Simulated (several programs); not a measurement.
## What each method gives for Mg2SO (ordering on wurtzite)

An ordered 4-atom cell of Mg2SO on the wurtzite lattice (P3m1), relaxed with r2SCAN in the unnamed code, was computed with several methods. Space group P3m1 (No. 156), trigonal; conventional cell a = 3.627 Å, c = 5.923 Å, 16.87 Å³ an atom. O has 4 Mg at 1.95–2.15 Å; S has 4 Mg at 2.33–2.45 Å; Mg has 1 O at 1.95 Å and 3 S at 2.33 Å; Mg has 3 O at 2.15 Å and 1 S at 2.45 Å. The calculation is spin-unpolarised, and the structure need not be a phase that has been made.

```
O S Mg
1.0
     3.62717    0.00000    0.00000
    -1.81359    3.14122    0.00000
     0.00000    0.00000    5.92297
O S Mg
1 1 2
Direct
  0.66667 0.33333 0.99986
  0.33333 0.66667 0.49662
  0.66667 0.33333 0.67017
  0.33333 0.66667 0.08335
```

Gaps and times are for a single point on this cell; volume and bulk modulus come from each method's own relaxation or energy curve at fixed shape, which is too stiff where a cell has free coordinates or axes. Times are rough, from shared hosts (Arm Neoverse V1), and each method has its own mesh and cell size. A dagger marks a closed or tiny gap in a crystal that DFT finds insulating: a failure of the method or a wrong SCF state. A double dagger marks a value from a curve with shape and coordinates held. PM6 (MOPAC), PM7 (MOPAC), GFN1-xTB (tblite), GFN2-xTB (tblite) treat a cluster of cells at its zone centre, which samples few k points: where these miss a band edge, the gap comes out too large for that reason alone. Gaps from k meshes are read at a limited set of points (mesh, symmetry points, PBE's band edges), so each method's own least gap may be somewhat smaller. xTB and the PM methods were fitted mostly to molecules, and can miss a solid's gap by electronvolts. Minimal bases can be far off for gaps. Times of the plane-wave ladder aren't listed, since it ran on unlike processors and cards. GLLB-SC's gap includes the derivative discontinuity. G0W0 is at finite bands, cutoff and mesh. d marks a direct gap, i an indirect one (no mark: not told apart), a dash a value that wasn't computed or didn't pass its checks.

```tsv
method	kind	gap (eV)	own volume (Å³/atom)	bulk modulus (GPa)	atoms computed	processor time
light PBE (260 eV and a coarse mesh)	light plane-wave	1.55 d	–	–	4	1.8 s
GFN1-xTB (tblite)	tight binding	0.00†	17.04‡	61‡	cluster	–
PBE	semilocal	1.60 d	17.27	76‡	4	–
GFN2-xTB (tblite)	tight binding	0.00†	–	–	cluster	–
PBE/SZV (CP2K)	small basis	0.00†	18.34‡	47‡	4	–
PBE/DZVP (CP2K)	small basis	1.35 d	–	–	4	–
r2SCAN	semilocal	2.15 d	16.87	83‡	4	–
PM7 (MOPAC)	semi-empirical	2.15	–	–	cluster	–
PBE/single zeta (GPAW)	small basis	1.38 d	–	–	4	–
GLLB-SC (GPAW)	model potential	3.80	–	–	4	–
PM6 (MOPAC)	semi-empirical	2.35	–	–	cluster	–
HSE06	hybrid	2.66 d	–	–	4	–
PBE0	hybrid	3.35 d	–	–	4	–
G0W0@r2SCAN (140 eV screening cutoff)	many-body	3.67	–	–	4	–
G0W0@HSE06 (140 eV screening cutoff)	many-body	3.92	–	–	4	–
G0W0@PBE (210 eV screening cutoff)	many-body	3.37	–	–	4	–
```

Against HSE06 (2.66 eV) and with closed or daggered gaps left aside, the nearest gap at the points sampled is that of PM6 (MOPAC) (-0.31 eV) and the farthest that of PBE/DZVP (CP2K) (-1.31 eV). HSE06 is only a yardstick of convenience, and nearness to it can be luck.

Volumes against r2SCAN's: PBE +2.4 %.
